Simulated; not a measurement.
Method: DFT PBE, scalar-relativistic, plane waves, PAW. All cells share a 420 eV cutoff and Γ-centred k meshes spaced at most about 0.3 Å⁻¹ (about 0.25 or finer for metals, 2π included). No spin polarisation.

These are static total energies at zero pressure.

Two relaxed structures of Al4NF:

1.

Space group P4/mmm (No. 123). a = 3.692 Å, b = 3.692 Å, c = 7.894 Å, α = 90.00°, β = 90.00°, γ = 90.00°
```
atom  site  symmetry       x       y       z
  Al    2f      mmm.  0.5000  0.0000  0.0000
  Al    2g       4mm  0.0000  0.0000  0.3329
   N    1a     4/mmm  0.0000  0.0000  0.0000
   F    1d     4/mmm  0.5000  0.5000  0.5000
```

2.

Space group P-6m2 (No. 187). a = 6.416 Å, b = 6.416 Å, c = 2.856 Å, α = 90.00°, β = 90.00°, γ = 120.00°
```csv
atom,site,symmetry,x,y,z
Al,1c,-6m2,0.3333,0.6667,0.0000
Al,3k,mm2,0.7160,0.8580,0.5000
N,1a,-6m2,0.0000,0.0000,0.0000
F,1e,-6m2,0.6667,0.3333,0.0000
```

Question: Which is lower in energy, and by how much?

Answer: Cell 2 is lower, by 93 meV/atom. Cell 1 has space group P4/mmm (No. 123), 17.9 Å³/atom and no gap on its mesh; cell 2 has space group P-6m2 (No. 187), 17.0 Å³/atom and no gap. Counting F or N atoms around Al (for each partner element, those within 1.25 times its shortest distance or 1.15 times the sum of covalent radii, where it is the nearest in units of that sum or under 1.3; the shortest distance is added where it exceeds 1.18 times the sum of covalent radii; a slash parts the counts of unlike sites), cell 1 has Al 1 from 2.6 Å/2 and cell 2 has Al 2/3 from 3.7 Å. The denser one is the lower, and pressure would at first widen the difference. In cell 1, Al on a site of symmetry mmm has 2 N at 1.85 Å, 4 Al at 2.61 Å and 4 Al at 3.21 Å; N is surrounded by 4 Al at 1.85 Å and 2 Al at 2.63 Å; F has 8 Al at 2.92 Å (long against the sum of covalent radii); 1 more site not described. In cell 2, Al on a site of symmetry -6m2 is surrounded by 6 Al at 2.56 Å and 2 Al at 2.86 Å; around N lie 6 Al at 2.13 Å; F is surrounded by 2 F at 2.86 Å (long against the sum of covalent radii); 1 more site not described. Both come from invented guesses. The lowest form computed isn't among them: it has space group P-43m (No. 215), 15.1 Å³/atom and lies 0.35 eV/atom below the best shown.

Cells relaxed within their symmetry can be saddle points. Some types were kept out of the candidates beforehand, so the set may lack a known form.
